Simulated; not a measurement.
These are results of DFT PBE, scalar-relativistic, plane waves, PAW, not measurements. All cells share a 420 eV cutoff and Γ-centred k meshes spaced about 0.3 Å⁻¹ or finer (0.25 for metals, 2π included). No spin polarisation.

These are static total energies at zero pressure.

Compare these two cells of TiNbTe3, each relaxed at this level.

A.

```
Ti Nb Te
1.0
     6.87890    0.00000    0.00000
    -3.43945    5.95730    0.00000
     0.00000    0.00000    6.12916
Ti Nb Te
2 2 6
Cartesian
  3.4394 1.9858 3.0646
  0.0000 3.9715 3.0646
  3.4394 1.9858 0.0000
  0.0000 3.9715 0.0000
  -2.3866 4.1337 4.5733
  2.1057 0.0000 1.5558
  2.3866 4.1337 1.5558
  1.0528 1.8236 4.5733
  -1.0528 1.8236 1.5558
  4.7732 0.0000 4.5733
```

B.

```
Ti Nb Te
1.0
     7.20295    0.00000    0.00000
     0.00000    3.69114    0.00000
    -2.57637    0.00000    9.38422
Ti Nb Te
2 2 6
Direct
  0.29381 0.25000 0.49909
  0.70619 0.75000 0.50091
  0.11036 0.25000 0.13232
  0.88964 0.75000 0.86768
  0.72354 0.25000 0.01333
  0.50813 0.25000 0.30760
  0.01915 0.75000 0.33895
  0.27646 0.75000 0.98667
  0.49187 0.75000 0.69240
  0.98085 0.25000 0.66105
```

Problem. Which form is favoured at zero pressure, and by what margin per atom?

Solution. B is lower, by 79 meV/atom. A has space group P-31m (No. 162), 25.1 Å³/atom and no gap on its mesh; B has space group P2_1/m (No. 11), 24.9 Å³/atom and no gap. Counting Te atoms around Nb and Ti (those within 1.25 times the shortest such distance or 1.15 times the sum of covalent radii, 1.27 where that leaves under three), A and B both have Ti 6, Nb 6. Both come from trial cells of a structure search.

These runs have no spin–orbit coupling, which can matter for Te. Trial moments fell under 0.15 μB along the way in P-31m and P2_1/m; another start might hold them. With atoms moved at random, B came back. A had no clear such test and can be a saddle point.

Wall time of the runs, where recorded: PBE single point (2 runs, 10 atoms), 53 s to 2.5 min each on one thread; PBE cell relaxation (2 runs, 10 atoms), 4.6 to 7.1 min each on one thread; PBE phonon run, 31 min on 3 threads. They ran on Intel Xeon Platinum 8488C (Sapphire Rapids). Launch command of the longest: `dft run input.yaml --threads 3 --pin off --max-ram 7680MiB --backend cpu --events-out ev --progress --plain --runs-dir out`. This isn't a like-for-like benchmark. The hosts were shared with other jobs. The program was a development build.
